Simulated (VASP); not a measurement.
# P₂: screened Coulomb integrals of an active space by constrained RPA

P₂, molecule in box, 2 atoms in the cell. PBE, constrained RPA for the effective Coulomb interaction; PAW potentials P_GW (PBE set).

Target states: HOMO-1 to LUMO+1; Empty bands asked for: 150; Cutoff of the response function (eV): 100.

## Input

INCAR.step1:
```
  ENCUT = 350
  PREC = Accurate
  ISMEAR = -1
  SIGMA = 0.02
  LASPH = T
  EDIFF = 1E-7
  GGA = PE
  ALGO = Normal
  NELM = 150
  LWAVE = T
  LCHARG = F
```

INCAR.step2, as INCAR.step1 but for:
```
- ALGO = Normal
- NELM = 150
+ ALGO = Exact
+ NELM = 1
+ NBANDS = 155
+ LOPTICS = T
```

INCAR.step3:
```
ALGO = CRPA
ENCUT = 350
ENCUTGW = 100
GGA = PE
ISMEAR = -1
LASPH = T
LCHARG = F
LOCALIZED_BASIS = BLOCH
LWAVE = F
NBANDS = 156
NCRPA_BANDS = 4 5 6 7
NTARGET_STATES = 4 5 6 7
PREC = Accurate
PRECFOCK = Fast
SIGMA = 0.02
```

KPOINTS:
```
k-points
0
Gamma
  1 1 1
```

POSCAR:
```
P
1.0
    5.5000000000      0.0000000000      0.0000000000
    0.0000000000      5.5000000000      0.0000000000
    0.0000000000      0.0000000000      7.3900000000
P
2
Direct
    0.5000000000      0.5000000000      0.3718944500
    0.5000000000      0.5000000000      0.6281055500
```

Commands (each step's output is kept before the next begins):
```
cat potpaw_PBE.64/P_GW/POTCAR > POTCAR
cp INCAR.step1 INCAR
mpirun -np 4 vasp_std > vasp.out
cp INCAR.step2 INCAR
mpirun -np 4 vasp_std > vasp.out
cp INCAR.step3 INCAR
mpirun -np 4 vasp_std > vasp.out
```

## Result

- Screened Coulomb integral, mean over all pairs of target states (eV): 6.32
- Bare Coulomb integral, mean over all pairs (eV): 9.28

Target levels:

| Band | Energy (eV) | Occupation |
|---|---|---|
| 4 | -5.22 | 1.00 |
| 5 | -5.22 | 1.00 |
| 6 | -1.48 | 0.00 |
| 7 | -1.48 | 0.00 |

Screened density-density integrals (eV):

| Band | 4 | 5 | 6 | 7 |
|---|---|---|---|---|
| 4 | 6.86 | 6.29 | 6.23 | 6.24 |
| 5 | 6.29 | 6.86 | 6.24 | 6.23 |
| 6 | 6.23 | 6.24 | 6.25 | 6.25 |
| 7 | 6.24 | 6.23 | 6.25 | 6.25 |

Screened exchange integrals (eV):

| Band | 4 | 5 | 6 | 7 |
|---|---|---|---|---|
| 4 | 6.86 | 0.34 | 0.72 | 0.99 |
| 5 | 0.34 | 6.86 | 0.99 | 0.72 |
| 6 | 0.72 | 0.99 | 6.25 | 0.56 |
| 7 | 0.99 | 0.72 | 0.56 | 6.25 |

Bare density-density integrals (eV):

| Band | 4 | 5 | 6 | 7 |
|---|---|---|---|---|
| 4 | 10.34 | 9.54 | 9.08 | 9.09 |
| 5 | 9.54 | 10.34 | 9.09 | 9.08 |
| 6 | 9.08 | 9.09 | 8.99 | 8.99 |
| 7 | 9.09 | 9.08 | 8.99 | 8.99 |

Limits: bands 4 and 5 have equal energies; bands 6 and 7 have equal energies, and equal levels are mixed arbitrarily, so single integrals with them aren't fixed; the molecule sits in a small periodic box, whose images bear on all the integrals, and no larger one was tried.

VASP 6.6.1 took 56 s on 4 cores (Intel Xeon Platinum 8259CL @ 2.50GHz (Skylake/Cascade Lake)), a shared host.
